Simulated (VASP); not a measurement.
# LuP in VASP: one cell, several levels of theory

LuP in the zincblende structure, under -5.0 % strain along x alone is computed at one geometry. Runs: PBE, r2SCAN. The results are then set beside those of the unnamed code for the same cell. This is a trial cell built on a prototype, not taken from a measured structure, and it needn't be the compound's ground state.

Code: VASP 6.6.1. PAW datasets, plane waves. No spin polarisation. The prototype was imposed, so other structures may be more stable.

### 1 The system as given

The cell comes from an earlier relaxation with r2SCAN in another program, then strained, with the atoms relaxed again.

The symmetry is I-4m2 (No. 119, tetragonal); conventional cell a = 4.340 Å, c = 5.831 Å, 27.45 Å³ an atom. Around Lu lie 4 P at 2.61 Å; around P lie 4 Lu at 2.61 Å.

The structure in full:

```cif
data_structure
_symmetry_space_group_name_H-M 'P 1'
_symmetry_Int_Tables_number 1
_cell_length_a 4.3399
_cell_length_b 4.2328
_cell_length_c 4.2328
_cell_angle_alpha 61.681
_cell_angle_beta 59.159
_cell_angle_gamma 59.159
_cell_volume 54.91
loop_
_atom_site_label
_atom_site_type_symbol
_atom_site_fract_x
_atom_site_fract_y
_atom_site_fract_z
_atom_site_occupancy
Lu1 Lu 0.00000 0.00000 0.00000 1
P1 P 0.25000 0.25000 0.25000 1
```

### 2 PBE at this geometry

Contents of INCAR:

```
ENCUT = 520.000000
SIGMA = 0.020000
EDIFF = 1.00e-07
GGA = PE
PREC = Accurate
IBRION = -1
ISIF = 2
ISMEAR = -1
NBANDS = 14
NELM = 120
NSW = 0
LASPH = .TRUE.
LCHARG = .FALSE.
LWAVE = .FALSE.
LREAL = .FALSE.
```

Contents of KPOINTS:

```
KPOINTS created by Atomic Simulation Environment
0
Gamma
8 8 8
0 0 0
```

Contents of KPOINTS_OPT:

```
special points
6
Reciprocal
0.0000000000 0.0000000000 0.0000000000 1
-0.5000000000 -0.5000000000 0.0000000000 1
-0.3750000000 -0.3750000000 0.2500000000 1
-0.3750000000 0.0000000000 0.3750000000 1
0.0000000000 0.0000000000 0.5000000000 1
-0.5000000000 -0.2500000000 0.2500000000 1
```

Contents of POSCAR:

```
Lu P
 1.0000000000000000
     0.0000000000000000    3.0687482069000001    3.0687482069000001
     2.9153107966000000    0.0000000000000000    3.0687482069000001
     2.9153107966000000    3.0687482069000001    0.0000000000000000
 Lu  P
   1   1
Cartesian
  0.0000000000000000  0.0000000000000000  0.0000000000000000
  1.4576553983000000  1.5343741034499998  1.5343741034499998
```

The run uses the recommended PBE PAW datasets (14 valence electrons a neutral cell).

Launch:

```
mpirun -np 1 vasp_std
```

Standard output, without the iteration lines:

```text
POSCAR found type information on POSCAR LuP
 POSCAR found :  2 types and       2 ions
 LDA part: xc-table for (Slater+PW92), standard interpolation
 POSCAR, INCAR and KPOINTS ok, starting setup
 FFT: planning ... GRIDC
 FFT: planning ... GRID_SOFT
 FFT: planning ... GRID
 WAVECAR not read
 entering main loop
 Start KPOINTS_OPT (optional k-point list driver)
k-point batch [1-6\6]
```

OSZICAR:

```text
N       E                     dE             d eps       ncg     rms          rms(c)
DAV:   1     0.426006639280E+02    0.42601E+02   -0.63047E+03  2472   0.986E+02
DAV:   2    -0.105371004714E+02   -0.53138E+02   -0.49308E+02  2810   0.388E+02
DAV:   3    -0.128039569081E+02   -0.22669E+01   -0.22571E+01  2588   0.527E+01
DAV:   4    -0.128250594395E+02   -0.21103E-01   -0.21084E-01  2394   0.361E+00
DAV:   5    -0.128254181847E+02   -0.35875E-03   -0.35867E-03  2312   0.459E-01    0.224E+01
DAV:   6    -0.119427534942E+02    0.88266E+00   -0.15642E+00  2808   0.123E+01    0.145E+01
DAV:   7    -0.119209191143E+02    0.21834E-01   -0.50145E-01  2830   0.719E+00    0.441E+00
DAV:   8    -0.119132861054E+02    0.76330E-02   -0.68806E-02  2934   0.301E+00    0.226E-01
DAV:   9    -0.119131688242E+02    0.11728E-03   -0.35142E-03  2788   0.571E-01    0.131E-01
DAV:  10    -0.119134363338E+02   -0.26751E-03   -0.56786E-04  2736   0.169E-01    0.119E-01
DAV:  11    -0.119134645263E+02   -0.28193E-04   -0.15602E-04  2646   0.149E-01    0.225E-02
DAV:  12    -0.119134680233E+02   -0.34970E-05   -0.11868E-05  2692   0.240E-02    0.125E-02
DAV:  13    -0.119134684996E+02   -0.47627E-06   -0.44511E-07  2574   0.673E-03    0.166E-03
DAV:  14    -0.119134684231E+02    0.76498E-07   -0.54600E-08  1546   0.451E-03
   1 F= -.11913468E+02 E0= -.11913468E+02  d E =-.390836E-11
       N       E                     dE             ncg
DAV:   1     0.860334944171E+03   -0.29526E+04      252
DAV:   2     0.569394670660E+03   -0.29094E+03      288
DAV:   3     0.558394540109E+03   -0.11000E+02      264
DAV:   4     0.558296800369E+03   -0.97740E-01      224
DAV:   5     0.558292562417E+03   -0.42380E-02      248
DAV:   6     0.558292443184E+03   -0.11923E-03      256
DAV:   7     0.558292441880E+03   -0.13041E-05      248
DAV:   8     0.558292441866E+03   -0.13304E-07      144
```

The lines after F= are the extra pass for the points of KPOINTS_OPT, at fixed density; their E is not a total energy.

From OUTCAR:

```text
k-points           NKPTS =     59   k-points in BZ     NKDIM =     59   number of bands    NBANDS=     14

   NELECT =      14.0000    total number of electrons

   dimension x,y,z NGX =    32 NGY =   32 NGZ =   32
   dimension x,y,z NGXF=    64 NGYF=   64 NGZF=   64

  energy-cutoff  :      520.00
  volume of cell :       54.91
      direct lattice vectors                 reciprocal lattice vectors
     0.000000000  3.068748207  3.068748207    -0.171508300  0.162932885  0.162932885
     2.915310797  0.000000000  3.068748207     0.171508300 -0.162932885  0.162932885
     2.915310797  3.068748207  0.000000000     0.171508300  0.162932885 -0.162932885

 k-points in reciprocal lattice and weights: KPOINTS created by Atomic Simulation Env
   0.00000000  0.00000000  0.00000000       0.002
   0.12500000  0.00000000  0.00000000       0.016
   0.25000000  0.00000000  0.00000000       0.016
   0.37500000  0.00000000  0.00000000       0.016
   0.50000000  0.00000000  0.00000000       0.008
   0.12500000  0.12500000  0.00000000       0.008
   0.25000000  0.12500000  0.00000000       0.031
   0.37500000  0.12500000  0.00000000       0.031
[... 51 more k-points ...]

 E-fermi :   2.1321

 k-point     1 :       0.0000    0.0000    0.0000
  band No.  band energies     occupation
      1     -23.8693      2.00000
      2     -23.8465      2.00000
      3     -23.8465      2.00000
      4      -7.4608      2.00000
      5       0.7866      2.00000
      6       0.7866      2.00000
      7       0.8634      2.00000
      8       4.8202      0.00000
      9       5.3250      0.00000
     10       5.7782      0.00000
     11       9.2345      0.00000
     12       9.2345      0.00000
     13       9.5963      0.00000
     14      11.2678      0.00000

 k-point     2 :       0.1250    0.0000    0.0000
  band No.  band energies     occupation
      1     -23.8754      2.00000
      2     -23.8529      2.00000
      3     -23.8484      2.00000
      4      -7.3352      2.00000
      5       0.4682      2.00000
      6       0.8362      2.00000
      7       0.9091      2.00000
      8       5.2321      0.00000
      9       5.3617      0.00000
     10       5.6989      0.00000
     11       8.9179      0.00000
     12       9.5725      0.00000
     13       9.6818      0.00000
     14      10.4322      0.00000

 k-point     3 :       0.2500    0.0000    0.0000
  band No.  band energies     occupation
      1     -23.8971      2.00000
      2     -23.8612      2.00000
      3     -23.8532      2.00000
      4      -7.0175      2.00000
      5      -0.1041      2.00000
      6       0.9362      2.00000
      7       1.0618      2.00000
      8       5.2211      0.00000
      9       5.4283      0.00000
     10       6.4384      0.00000
     11       7.8747      0.00000
     12       9.2972      0.00000
     13       9.3821      0.00000
     14       9.6482      0.00000

 k-point     4 :       0.3750    0.0000    0.0000
  band No.  band energies     occupation
      1     -23.9222      2.00000
      2     -23.8657      2.00000
      3     -23.8579      2.00000
      4      -6.6767      2.00000
      5      -0.4856      2.00000
      6       1.0026      2.00000
      7       1.1886      2.00000
      8       5.5822      0.00000
      9       5.6237      0.00000
     10       5.9147      0.00000
     11       7.3659      0.00000
     12       8.2710      0.00000
     13       8.3266      0.00000
     14      10.6479      0.00000

 k-point     5 :       0.5000    0.0000    0.0000
  band No.  band energies     occupation
      1     -23.9329      2.00000
      2     -23.8673      2.00000
      3     -23.8599      2.00000
      4      -6.5280      2.00000
      5      -0.6031      2.00000
      6       1.0192      2.00000
      7       1.2297      2.00000
      8       5.3945      0.00000
      9       5.9986      0.00000
     10       5.9987      0.00000
     11       7.1577      0.00000
     12       7.5442      0.00000
     13       7.7103      0.00000
     14      12.0767      0.00000

 k-point     6 :       0.1250    0.1250    0.0000
  band No.  band energies     occupation
      1     -23.8735      2.00000
      2     -23.8578      2.00000
      3     -23.8495      2.00000
      4      -7.2960      2.00000
      5       0.3559      2.00000
      6       0.8666      2.00000
      7       0.9735      2.00000
      8       4.8861      0.00000
      9       5.5765      0.00000
     10       5.8919      0.00000
     11       9.2087      0.00000
     12       9.2893      0.00000
     13       9.6691      0.00000
     14       9.9560      0.00000

 k-point     7 :       0.2500    0.1250    0.0000
  band No.  band energies     occupation
      1     -23.8872      2.00000
      2     -23.8674      2.00000
      3     -23.8537      2.00000
      4      -7.0428      2.00000
      5      -0.0662      2.00000
      6       0.9491      2.00000
      7       1.0912      2.00000
      8       4.5936      0.00000
      9       5.8437      0.00000
     10       6.6125      0.00000
     11       8.0000      0.00000
     12       8.9174      0.00000
     13       9.4326      0.00000
     14      10.3607      0.00000

 k-point     8 :       0.3750    0.1250    0.0000
  band No.  band energies     occupation
      1     -23.9119      2.00000
      2     -23.8715      2.00000
      3     -23.8594      2.00000
      4      -6.7050      2.00000
      5      -0.3956      2.00000
      6       0.9424      2.00000
      7       1.2087      2.00000
      8       4.7335      0.00000
      9       5.8983      0.00000
     10       6.1516      0.00000
     11       7.7925      0.00000
     12       8.1413      0.00000
     13       9.1993      0.00000
     14      10.4654      0.00000

 k-point     9 :       0.5000    0.1250    0.0000
  band No.  band energies     occupation
      1     -23.9281      2.00000
      2     -23.8727      2.00000
      3     -23.8634      2.00000
      4      -6.4847      2.00000
      5      -0.5040      2.00000
      6       0.8569      2.00000
      7       1.2632      2.00000
      8       4.9533      0.00000
      9       5.6120      0.00000
     10       6.0537      0.00000
     11       7.5210      0.00000
     12       7.8971      0.00000
     13       8.3509      0.00000
     14      11.9660      0.00000

 k-point    10 :      -0.3750    0.1250    0.0000
  band No.  band energies     occupation
      1     -23.9265      2.00000
      2     -23.8705      2.00000
      3     -23.8631      2.00000
      4      -6.5313      2.00000
      5      -0.4700      2.00000
      6       0.8253      2.00000
      7       1.2453      2.00000
      8       5.2671      0.00000
      9       5.4204      0.00000
     10       5.9902      0.00000
     11       7.6626      0.00000
     12       8.0150      0.00000
     13       8.4991      0.00000
     14      11.2335      0.00000

 k-point    11 :      -0.2500    0.1250    0.0000
  band No.  band energies     occupation
      1     -23.9093      2.00000
      2     -23.8643      2.00000
      3     -23.8593      2.00000
      4      -6.8117      2.00000
      5      -0.2836      2.00000
      6       0.8645      2.00000
      7       1.1487      2.00000
      8       5.0231      0.00000
      9       5.7089      0.00000
     10       6.3525      0.00000
     11       7.7975      0.00000
     12       8.5053      0.00000
     13       9.5937      0.00000
     14       9.9499      0.00000

 k-point    12 :      -0.1250    0.1250    0.0000
  band No.  band energies     occupation
      1     -23.8883      2.00000
      2     -23.8560      2.00000
      3     -23.8541      2.00000
      4      -7.1420      2.00000
      5       0.1034      2.00000
      6       0.8715      2.00000
      7       0.9991      2.00000
      8       5.0751      0.00000
      9       5.5175      0.00000
     10       6.3058      0.00000
     11       8.4128      0.00000
     12       8.9508      0.00000
     13      10.1670      0.00000
     14      10.3125      0.00000

 k-point    13 :       0.2500    0.2500    0.0000
  band No.  band energies     occupation
      1     -23.8849      2.00000
      2     -23.8837      2.00000
      3     -23.8569      2.00000
      4      -6.8739      2.00000
      5      -0.3509      2.00000
      6       1.1082      2.00000
      7       1.2597      2.00000
      8       3.9733      0.00000
      9       6.1867      0.00000
     10       7.2598      0.00000
     11       8.0095      0.00000
     12       8.1645      0.00000
     13       8.6056      0.00000
     14      10.6250      0.00000

[... the tables of k-points 14 to 59 left out ...]

  Total        1.3991113      1.4368311      1.4368311      0.0000000      0.0000000      0.0000000
  in kB       40.8249327     41.9255652     41.9255652      0.0000000      0.0000000      0.0000000
  external PRESSURE =      41.5586877 kB  Pullay stress =       0.0000000 kB

 POSITION                                       TOTAL-FORCE (eV/Angst)
 -----------------------------------------------------------------------------------
      0.00000      0.00000      0.00000        -0.000000     -0.000000     -0.000000
      1.45766      1.53437      1.53437         0.000000      0.000000      0.000000
 -----------------------------------------------------------------------------------
    total drift:                                0.000000     -0.000000     -0.000000

  FREE ENERGIE OF THE ION-ELECTRON SYSTEM (eV)
  ---------------------------------------------------
  free  energy   TOTEN  =       -11.9134684231 eV

  energy  without entropy=      -11.9134684231  energy(sigma->0) =      -11.91346842
```

Hardware: 1 MPI rank of Intel Xeon Platinum 8488C, shared host.

The levels at the points of KPOINTS_OPT are read from vasprun.xml.

Levels at the named points, in eV from the top of band v (v: the last filled band by count, c: the next):

| point | v−1 | v | c | c+1 |
| --- | --- | --- | --- | --- |
| Γ | -0.93 | -0.86 | 3.10 | 3.61 |
| X | -0.07 | 0.00 | 1.48 | 3.28 |
| U | -1.00 | -0.17 | 1.85 | 3.77 |
| K | -1.00 | -0.17 | 1.85 | 3.77 |
| L | -0.70 | -0.49 | 3.68 | 4.28 |
| W | -1.60 | -0.19 | 1.80 | 3.51 |

Gap with PBE: 1.48 eV, direct (X). The pressure is 4.16 GPa; the forces vanish within 0.01 eV/Å.

(Continued in part 2 of 2.)

Wall time of the runs with 2 atoms in the input: PBE single point, 70 s; r2SCAN single point, 3.4 min. They ran on one MPI rank of Intel Xeon Platinum 8488C. Each time covers all that its run computed. The machines were shared with other jobs, which can slow a run.
